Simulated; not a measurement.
input.yaml

```yaml
crystal:
  lattice:
    - [3.2235965405, 0.0, 0.0]
    - [-1.6117982703, 2.7917164957, 0.0]
    - [0.0, 0.0, 3.1858844396]
  atoms:
    - { symbol: P, position: [0.3333333333, 0.6666666667, 0.25] }
    - { symbol: P, position: [0.6666666667, 0.3333333333, 0.75] }
hamiltonian:
  xc: lda
  pseudopotentials:
    kind: paw
    paw:
      P: "pseudopotentials/P.paw"
basis:
  ecutwfc: 420
  fft_grid_basis: typed
kpoints:
  mp_grid: { grid: [18, 18, 16], shift: [0, 0, 0] }
magnetization:
  spin_polarized: false
scf:
  occupations: { method: fermi_dirac, width: 0.1 }
output:
  write_density: true
  write_potential: true
  elf: true
  volumetric_format: npy
```

and its output:

```
Warning: the record states the generating functional pbe (its physics header spells it `PBE`), which answers neither for hamiltonian.xc's functional nor for the lda family's — results may be inconsistent (PPs are generated against a specific XC)
Engine: dft, aarch64-unknown-linux-gnu
Pseudopotentials: kind: paw
Pseudopotential: P, paw, valence charge 5, recommended cutoff 420 eV (normal) 
Functional definition: SPW92
  exchange = slater_x
  correlation = pw_c
Crystal: 2 atoms, lattice volume = 28.671 Å³
Basis set: ecut = 420 eV, 551 PW (Γ)
Bands: 9, of which v1, the nominal top of the filled ones, is band 5 counted from 1 (4 counted from 0)
Symmetry: 24 space group operations
Space group: P63/mmc (ITA 194), of the structure as read, at distance tolerance 3.1e-5 Å
k-points: 333 of 5184
Non-local potential: P, projectors of the file, l = 0: 2, l = 1: 2, l = 2: 2
PAW form: soft (Blöchl's): semilocal exchange-correlation on the pseudo side does not see the compensation charge
PAW frozen core: P, regenerated for the run's functional, and the local potential with it (the file was generated under x = pbe(κ = 0.804, μ = 0.2195149727645171), c = pbe(β = 0.06672455060314922))
PAW one-centre angular grid: P, 110 points (default); XC on 64 Gauss nodes
Initial density: superposition of atomic densities (neutral atoms: chi_scale 0, normalization atom), corrected by the library's trained network
Initial wavefunctions: pseudopotential atomic-orbital guess
Functional: x = slater, c = lda
SCF iter   1: F=—  HF=-1451.386966 eV  |F-HF|=—  |Δ(HF+E_count)|=         —  Δρ=5.20e-3  dr2=4.20e-3  ethr=1.77e-3  ⟨swp⟩=5.5  Hψ=23656  notcnv=0
SCF iter   2: F=—  HF=-1451.386235 eV  |F-HF|=—  |Δ(HF+E_count)|=   7.30e-4  Δρ=2.95e-3  dr2=1.41e-3  ethr=4.20e-5  ⟨swp⟩=1.4  Hψ=5834  notcnv=0
SCF iter   3: F=—  HF=-1451.386012 eV  |F-HF|=—  |Δ(HF+E_count)|=   2.24e-4  Δρ=1.65e-4  dr2=4.80e-6  ethr=1.41e-5  ⟨swp⟩=2.5  Hψ=4711  notcnv=0
SCF iter   4: F=—  HF=-1451.386008 eV  |F-HF|=—  |Δ(HF+E_count)|=   3.22e-6  Δρ=2.69e-5  dr2=1.03e-7  ethr=4.80e-8  ⟨swp⟩=2.1  Hψ=4774  notcnv=0
iter 5 did not close the SCF: its close was put off for the readings that it lacked (scf_convergence_deferred on its scf_iter line)
SCF iter   5: F=-1451.386008 eV  HF=-1451.386008 eV  |F-HF|=1.11e-9  |Δ(HF+E_count)|=   8.56e-8  Δρ=4.94e-6  dr2=3.87e-9  ethr=1.03e-9  ⟨swp⟩=2.0  Hψ=4673  notcnv=0
SCF iter   6: F=-1451.386008 eV  HF=-1451.386008 eV  |F-HF|=0.00e0  |Δ(HF+E_count)|=  6.87e-10  Δρ=1.05e-7  dr2=1.16e-12  ethr=3.87e-11  ⟨swp⟩=1.5  Hψ=11245  notcnv=0
SCF 1 converged in 6 iterations: F = -1451.386008 eV  dr2 = 1.16e-12
SCF converged after 6 iterations
Free energy (F): -1451.386008 eV
Harris-Foulkes:  -1451.386008 eV  (|F-HF|=0.00e0)
Internal energy: -1451.359545 eV  (E = F + TS)
E sigma→0 (E₀):  -1451.372777 eV
Entropy (-TS):   -0.026463 eV (-13.232 meV/atom)
Fermi energy:    11.180787 eV
--- Per-component energies (eV) ---
  E_band       = 43.575348
  E_kinetic    = 144.075768
  E_local      = -53.026378  (includes V_loc(G=0)·N_el)
  E_nonlocal   = 69.694485
  E_hartree    = 11.634923
  E_xc         = -124.017346
  E_vxc        = -123.989854  (∫ρ·V_xc dr)
  E_paw        = -1079.862902  (= ΣΔE_a)
  E_vpaw       = -16.448527  (= ΣTr[D̂ρ^β])
  E_aug_tail   = 0.000007  (compensation charges beyond the density's cutoff)
  E_ewald      = -420.092805
  E_core_change = 0.234703  (= ΣΔE_core)
  E_smearing   = -0.026463  (= −TS)
  E_closure    = 0.000000  (closes the sum)
  Σ components = -1451.386008   (vs F -1451.386008, Δ=0.00e0)
--- Band table (eV; the first three rows and the last of 333) ---
  k-point 0: bands = ["-5.5975", "6.9089", "7.9939", "9.4361", "9.4361", "13.4201", "13.4201", "13.7714", "19.6507"]
  k-point 1: bands = ["-5.5433", "5.9400", "8.9159", "9.4833", "9.4833", "13.4489", "13.4489", "13.9549", "19.4785"]
  k-point 2: bands = ["-5.3809", "4.5959", "9.6246", "9.6246", "10.0853", "13.5282", "13.5282", "14.5380", "19.0496"]
  k-point 332: bands = ["1.6873", "1.6873", "3.6748", "3.6748", "6.8355", "6.8355", "18.7290", "18.7290", "21.9750"]
```

The run behind this (2 atoms in its input) needed 3.3 s of wall time on 2 threads (processor not recorded). The program was a development build.
